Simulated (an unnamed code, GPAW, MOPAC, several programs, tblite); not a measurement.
Many methods on one cell: HfOTe (Janus 1T monolayer)

HfOTe as a Janus 1T monolayer, relaxed with r2SCAN in the unnamed code, was computed with several methods. The sheet's in-plane cell has a = 3.546 Å, b = 3.546 Å (γ = 120.0°), and its outermost atoms lie 2.70 Å apart along the normal. Hf has 3 O at 2.17 Å and 3 Te at 2.84 Å; O has 3 Hf at 2.17 Å; Te has 3 Hf at 2.84 Å. Computed, not measured; no magnetism was allowed, and whether the structure is a known phase isn't checked.

```yaml
crystal:
  lattice:
    - [3.54636, 0.00000, 0.00000]
    - [-1.77318, 3.07124, 0.00000]
    - [0.00000, 0.00000, 30.31396]
  atoms:
    - { symbol: Hf, position: [0.00000, 0.00000, 0.31056] }
    - { symbol: O, position: [0.33333, 0.66667, 0.33461] }
    - { symbol: Te, position: [0.66667, 0.33333, 0.24551] }
```
Periodic in the plane only; c spans the vacuum.

Gaps and times are for a single point on this cell. Times are rough, from shared hosts (Arm Neoverse V1), and each method has its own mesh and cell size. PM6 (MOPAC): levels, charges or heat of formation failed a check of plausibility, so no values are given. PM6 (MOPAC), PM7 (MOPAC), GFN1-xTB (tblite) treat a cluster of cells at its zone centre, which samples few k points: where these miss a band edge, the gap comes out too large for that reason alone. Gaps from k meshes are read at a limited set of points (mesh, symmetry points, PBE's band edges), so each method's own least gap may be somewhat smaller. xTB and the PM methods were fitted mostly to molecules, and can miss a solid's gap by electronvolts. Minimal bases can be far off for gaps. d marks a direct gap, i an indirect one (no mark: not told apart), a dash a value that wasn't computed or didn't pass its checks.

```json
{"method": "GFN1-xTB (tblite)", "kind": "tight binding", "gap (eV)": "0.11", "atoms computed": "27"}
{"method": "PM7 (MOPAC)", "kind": "semi-empirical", "gap (eV)": "5.17", "atoms computed": "27"}
{"method": "light PBE (260 eV and a coarse mesh)", "kind": "light plane-wave", "gap (eV)": "0.02", "atoms computed": "3", "processor time": "7 s"}
{"method": "PM6 (MOPAC)", "kind": "semi-empirical", "gap (eV)": "–", "atoms computed": "27"}
{"method": "PBE/single zeta (GPAW)", "kind": "small basis", "gap (eV)": "0.14 i", "atoms computed": "3"}
{"method": "PBE", "kind": "semilocal", "gap (eV)": "0", "atoms computed": "3", "processor time": "28 s"}
{"method": "r2SCAN", "kind": "semilocal", "gap (eV)": "0.19 i", "atoms computed": "3", "processor time": "63 s"}
```

Against r2SCAN (0.19 eV) and with closed or daggered gaps left aside, the nearest gap at the points sampled is that of PBE/single zeta (GPAW) (-0.05 eV) and the farthest that of PM7 (MOPAC) (+4.98 eV). r2SCAN is only a yardstick of convenience: semilocal gaps usually lie below measured ones, which GLLB-SC and hybrids aim to mend.

Runs without a result: GFN2-xTB (tblite) (single point).

With PBE the bands overlap or touch, or nearly. Semilocal functionals can close a real gap, so this doesn't show a metal; small gaps of other methods may in turn close between the points read or with spin-orbit coupling, and the solid may be a semimetal.

No spin-orbit coupling is included; it can move band edges with weight on the heavy atoms by tenths of an eV.
